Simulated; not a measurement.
**Relaxing beryllium (diamond)**

Theory: DFT, BLYP, plane waves (420 eV) with PAW, scalar-relativistic. (PAW data from PBE, frozen cores regenerated.)

k-point mesh 12×12×12, Fermi-Dirac smearing 0.1 eV, no spin polarisation. Cell and atoms relax.

Starting structure:

```yaml
crystal:
  lattice:
    - [0.0, 2.2207471934, 2.2207471934]
    - [2.2207471934, 0.0, 2.2207471934]
    - [2.2207471934, 2.2207471934, 0.0]
  atoms:
    - { symbol: Be, position: [0.125, 0.125, 0.125] }
    - { symbol: Be, position: [0.875, 0.875, 0.875] }
hamiltonian:
  xc: blyp
  pseudopotentials:
    kind: paw
    paw:
      Be: "pseudopotentials/Be.paw"
basis:
  ecutwfc: 420
  fft_grid_basis: typed
kpoints:
  mp_grid: { grid: [12, 12, 12], shift: [0, 0, 0] }
magnetization:
  spin_polarized: false
scf:
  occupations: { method: fermi_dirac, width: 0.1 }
relax:
  max_steps: 60
  f_tol: 0.01
  cell: {}
```

What cell does the relaxation end in?

Fd-3m with a = 4.971 Å; 15.36 Å³ per atom against 10.95 at the start (40.2 %).

How much energy does the relaxation gain?

249.0 meV per atom.

Cost: the BLYP relaxation behind this (2 atoms in its input) took 3.5 s (wall time) on 2 threads (processor not recorded). The program was a development build.
